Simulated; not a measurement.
All numbers below come from DFT PBE, scalar-relativistic, plane waves, PAW. Settings: cutoff 420 eV, Γ-centred meshes spaced at most about 0.3 Å⁻¹, and about 0.25 Å⁻¹ or finer for metals (2π included), Gaussian smearing. No spin polarisation.

Energies over the elements count from the elements' standard structures at the same level (N₂ as a molecule), with no fitted energy shifts.

These are static total energies at zero pressure. The comparison covers the computed candidates alone.

A search for AlGa3N2 gave 8 distinct relaxed structures. Coordination counts N atoms around Al and Ga (those within 1.25 times the shortest such distance or 1.15 times the sum of covalent radii; the shortest distance is added where it is long for a bond; a slash parts the counts of unlike sites). Cells relaxed within their symmetry can be saddle points.

Q: What is the best candidate for AlGa3N2?

A: The one with space group P3m1 (No. 156), reached from: a cell proposed by chemical analogy. It has a = 3.220 Å, c = 9.357 Å, 14.0 Å³/atom, no gap on the mesh. Al has 4 N at 1.89–1.95 Å; Ga on its first site is surrounded by 3 N at 1.99 Å and 1 Ga at 2.50 Å; around Ga on its second site lie 1 N at 1.97 Å and 3 Ga at 2.53 Å; around N on its first site lie 1 Al at 1.89 Å and 3 Ga at 1.99 Å; 2 more sites not described. Its energy over the elements is −0.46 eV/atom. It lies below the elements, which doesn't yet make it stable against other compounds or structures. An observed structure of this formula, if there is one, may be missing.

```yaml
crystal:
  lattice:
    - [3.22036, 0.00000, 0.00000]
    - [-1.61018, 2.78892, 0.00000]
    - [0.00000, 0.00000, 9.35713]
  atoms:
    - { symbol: Al, position: [0.33333, 0.66667, 0.25470] }
    - { symbol: Ga, position: [0.00000, 0.00000, 0.97737] }
    - { symbol: Ga, position: [0.66667, 0.33333, 0.52657] }
    - { symbol: Ga, position: [0.00000, 0.00000, 0.71020] }
    - { symbol: N, position: [0.33333, 0.66667, 0.05237] }
    - { symbol: N, position: [0.66667, 0.33333, 0.31579] }
```

Q: How much higher is the P4/mmm structure with 14.1 Å³/atom and coordination Al 2, Ga 4/8 from 3.8 Å (reached from: MgSc3Ru2 type (P4/mmm))?

A: 0.62 eV/atom. It has no gap on its mesh.

Q: How much higher is the P6/mmm structure with 13.5 Å³/atom and coordination Al 6 from 3.3 Å, Ga 4 (reached from: CeZn3Pd2 type (P6/mmm))?

A: 1.03 eV/atom. It has no gap on its mesh.
